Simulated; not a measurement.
CsBr in the NiAs structure at its r2SCAN geometry, run in a PAW code at 4 levels of theory. Note: simulated data, non-magnetic, for a generated structure that need not be the stable one.

The LDA input:
```yaml
crystal:
  lattice:
    - [5.0357275772, 0.0, 0.0]
    - [-2.5178637886, 4.3610680084, 0.0]
    - [0.0, 0.0, 8.8786114038]
  atoms:
    - { symbol: Cs, position: [0.0, 0.0, 0.0] }
    - { symbol: Cs, position: [0.0, 0.0, 0.5] }
    - { symbol: Br, position: [0.3333333333, 0.6666666667, 0.25] }
    - { symbol: Br, position: [0.6666666667, 0.3333333333, 0.75] }
kpoints:
  mp_grid: { grid: [6, 6, 4] }
  band_path:
    path:
      - [0.0, 0.0, 0.0]
      - [0.5, 0.0, 0.0]
      - [0.3333333333, 0.3333333333, 0.0]
      - [0.0, 0.0, 0.5]
      - [0.5, 0.0, 0.5]
      - [0.3333333333, 0.3333333333, 0.5]
    npoints: 1
hamiltonian:
  xc: lda
scf:
  occupations: { method: fixed }
  n_extra_bands: 5
output:
  forces: true
  stress: true
  eigenvalues: true
  write_density: true
  write_potential: true
  elf: true
  volumetric_format: npy
```

Main results, then, where recorded, the levels near the gap in eV from the Fermi energy (columns number the bands from 0), one row a point of the path (Γ, M, K, A, L, H):
```
Crystal: 4 atoms, lattice volume = 194.985 Å³
Symmetry: 24 space group operations
Space group: P63/mmc (ITA 194)
```
```
Basis set: ecut = 420 eV, 3851 PW (Γ)
k-points: 21 of 144
SCF converged after 6 iterations
Free energy (F): -16404.437319 eV
Fermi energy:    0.911491 eV
--- Stress (GPa, compression-positive) ---
       -1.378439       0.000000       0.000000
        0.000000      -1.378439       0.000000
        0.000000       0.000000      -1.591116
  P = ⅓ Tr σ = -1.4493 GPa (-14.493 kbar)
```
```tsv
band_13	band_14	band_15	band_16	band_17	band_18
-0.070	0.000	0.000	3.925	5.264	6.441
-0.172	-0.098	-0.035	5.003	5.973	6.269
-0.282	-0.282	-0.008	5.992	5.992	6.209
-0.154	-0.154	-0.154	5.010	5.010	6.109
-0.286	-0.196	-0.196	5.564	5.564	6.514
-0.272	-0.206	-0.206	6.424	6.424	6.468
```

The LDA gap is direct at Γ: 3.93 eV.

Q: Another run on the same cell gave
```
Basis set: ecut = 420 eV, 3851 PW (Γ)
k-points: 21 of 144
SCF converged after 8 iterations
Free energy (F): -16924.248519 eV
Fermi energy:    1.363996 eV
--- Stress (GPa, compression-positive) ---
        0.358423       0.000000       0.000000
        0.000000       0.358423       0.000000
        0.000000       0.000000       0.397052
  P = ⅓ Tr σ = 0.3713 GPa (3.713 kbar)
```
```tsv
band_26	band_27	band_28	band_29	band_30	band_31	band_32	band_33	band_34	band_35	band_36	band_37
-0.308	-0.308	-0.040	-0.040	0.000	0.000	4.157	4.157	5.344	5.344	6.534	6.534
-0.415	-0.415	-0.201	-0.201	-0.063	-0.063	5.102	5.102	6.073	6.073	6.382	6.382
-0.400	-0.400	-0.308	-0.308	-0.124	-0.124	6.092	6.092	6.103	6.103	6.282	6.282
-0.316	-0.316	-0.158	-0.158	-0.158	-0.158	5.202	5.202	5.202	5.202	6.188	6.188
-0.420	-0.420	-0.229	-0.229	-0.229	-0.229	5.655	5.655	5.655	5.655	6.662	6.662
-0.304	-0.304	-0.277	-0.277	-0.267	-0.267	6.505	6.505	6.534	6.534	6.546	6.546
```
Which level of theory and mesh gave it?

A: It is PBE+SOC, on 6×6×4; the blocks that differ from the first input, but for the band path:
```yaml
hamiltonian:
  xc: pbe
scf:
  occupations: { method: fixed }
  n_extra_bands: 10
magnetization:
  noncollinear: true
  spin_orbit: true
```
With PBE+SOC the gap is 4.16 eV and direct, at Γ. The mean pressure is +0.37 GPa (compression positive), so PBE+SOC would enlarge the cell's volume.

r2SCAN. Against the first input these blocks differ (the band path and keys that only write files left aside):
```yaml
hamiltonian:
  xc: r2scan
```

```
Basis set: ecut = 500 eV, 4959 PW (Γ)
k-points: 21 of 144
SCF converged after 6 iterations
Free energy (F): -16965.562053 eV
Fermi energy:    0.829554 eV
--- Stress (GPa, compression-positive) ---
        0.016529       0.000000       0.000000
        0.000000       0.016529       0.000000
        0.000000       0.000000       0.014212
  P = ⅓ Tr σ = 0.0158 GPa (0.158 kbar)
```
```tsv
band_13	band_14	band_15	band_16	band_17	band_18
-0.067	0.000	0.000	4.889	6.008	7.227
-0.162	-0.090	-0.031	5.709	6.747	7.231
-0.263	-0.263	-0.004	6.709	6.709	7.013
-0.142	-0.142	-0.142	5.912	5.912	6.863
-0.266	-0.182	-0.182	6.268	6.268	7.440
-0.240	-0.191	-0.191	7.131	7.131	7.209
```

The r2SCAN gap is direct at Γ: 4.89 eV. The mean stress is close to zero (0.02 GPa).

Q: Another run on the same cell gave
```
Basis set: ecut = 420 eV, 3851 PW (Γ)
k-points: 14 of 72
hybrid outer 1: dexx = +4.960e-3 eV, tail = 2.07e-5 eV
hybrid outer 2: dexx = +3.335e-7 eV, tail = 2.06e-8 eV, Δε = 1.36e-3 eV
hybrid SCF converged: 2 outer / 9 inner (+2 warm-up)
Free energy (F): -16928.958685 eV
Fermi energy:    0.358341 eV
--- Stress (GPa, compression-positive) ---
        0.194078       0.000000       0.000000
        0.000000       0.194078       0.000000
        0.000000       0.000000       0.200232
  P = ⅓ Tr σ = 0.1961 GPa (1.961 kbar)
```
```tsv
band_13	band_14	band_15	band_16	band_17	band_18
-0.068	0.000	0.000	5.439	6.676	7.883
-0.164	-0.092	-0.033	6.387	7.407	7.790
-0.276	-0.276	-0.005	7.403	7.403	7.669
-0.150	-0.150	-0.150	6.495	6.495	7.534
-0.280	-0.193	-0.193	6.957	6.957	8.018
-0.258	-0.193	-0.193	7.842	7.842	7.902
```
Which level of theory and mesh gave it?

A: It is HSE06, judged by the exchange loop and the size of the gap (a near hybrid could fit too), on 6×6×2; the blocks that differ from the first input, but for the band path:
```yaml
kpoints:
  mp_grid: { grid: [6, 6, 2] }
hamiltonian:
  xc: hse06
```
The HSE06 gap is direct at Γ: 5.44 eV. The mean stress, +0.2 GPa, is small, and the program warns that its thresholds are loose for a hybrid's stress.

The hybrids run on coarser meshes, which limits their stresses and small splittings of levels.

Totals of different functionals, or with and without spin-orbit coupling, can't be compared.

Only the levels marked +SOC include spin-orbit coupling.

The meshes of the hybrids are coarse, so their gaps aren't converged to the digits shown.

Timing: 7 timed runs behind this (inputs of 4 atoms) took 10 s to 11 min of wall time each (median 31 s), on 2 threads of Intel Xeon at 2.5 GHz (Skylake/Cascade Lake). Of these: LDA single point, 10 s; PBE band structure, 22 s; r2SCAN single point, 24 s; PBE relaxation, 31 s; r2SCAN relaxation, 74 s; HSE06 single point, 11 min. Launch command: `dft run input.yaml --threads 2 --pin off --max-ram 2211MiB --backend cpu --events-out ev --progress --plain --runs-dir out`. This isn't a like-for-like benchmark. The hosts were shared, and the program was a development build.
